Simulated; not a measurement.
Na3Sb built on the BiF3 prototype, relaxed with r2SCAN. Space group Fm-3m (No. 225), cubic; conventional cell a = 7.462 Å, 25.97 Å³ an atom. Na has 4 Na at 3.23 Å and 4 Sb at 3.23 Å; Na has 8 Na at 3.23 Å and 6 Sb at 3.73 Å; Sb has 14 Na at 3.23–3.73 Å.

3 runs of the program on this cell differ in the functional (and in the settings that go with it). Levels are in eV from each run's valence top; v1 is the last filled band, c1 the first empty one.

Run A, mean stress +0.7 GPa (compression positive):

| point | v2 | v1 | c1 | c2 |
| --- | --- | --- | --- | --- |
| Γ | 0.00 | 0.00 | 0.50 | 3.94 |
| X | -0.92 | -0.92 | 0.76 | 2.39 |
| U | -1.77 | -0.73 | 1.52 | 3.58 |
| L | -0.28 | -0.28 | 1.84 | 3.35 |

Run B, mean stress +0.5 GPa (compression positive):

| point | v2 | v1 | c1 | c2 |
| --- | --- | --- | --- | --- |
| Γ | 0.00 | 0.00 | 0.92 | 4.41 |
| X | -0.98 | -0.98 | 1.15 | 2.84 |
| U | -1.86 | -0.78 | 1.93 | 4.07 |
| L | -0.30 | -0.30 | 2.28 | 3.80 |

Run C, mean stress -0.1 GPa (compression positive):

| point | v2 | v1 | c1 | c2 |
| --- | --- | --- | --- | --- |
| Γ | 0.00 | 0.00 | 1.50 | 4.83 |
| X | -0.98 | -0.98 | 1.58 | 3.31 |
| U | -1.83 | -0.78 | 2.37 | 4.54 |
| L | -0.30 | -0.30 | 2.80 | 4.19 |

Q: Match the runs to PBE, r2SCANh, DDH-PBE0.

A: A is PBE, B is DDH-PBE0, C is r2SCANh. In order of the gap: PBE 0.50, DDH-PBE0 0.92, r2SCANh 1.50 eV.

These are computed values for a spin-unpolarised cell that may be hypothetical; none is a measurement.

No spin-orbit coupling is included; it can move band edges with weight on the heavy atoms by tenths of an eV.

The program warns that its thresholds are loose for a hybrid's stress.

The meshes of the hybrids are coarse, so their gaps aren't converged to the digits shown.

Timing: 6 timed runs behind this (inputs of 4 atoms) took 3.2 to 95 s of wall time each (median 32 s), on 2 threads of Arm Neoverse V1. Among them: PBE band structure, 3.2 s; PBE relaxation, 5.6 s; r2SCAN relaxation, 15 s; r2SCANh single point, 68 s. Launch command: `dft run input.yaml --threads 2 --pin off --max-ram 2211MiB --backend cpu --events-out ev --progress --plain --runs-dir out`. This isn't a like-for-like benchmark. The hosts were shared, and the program was a development build.
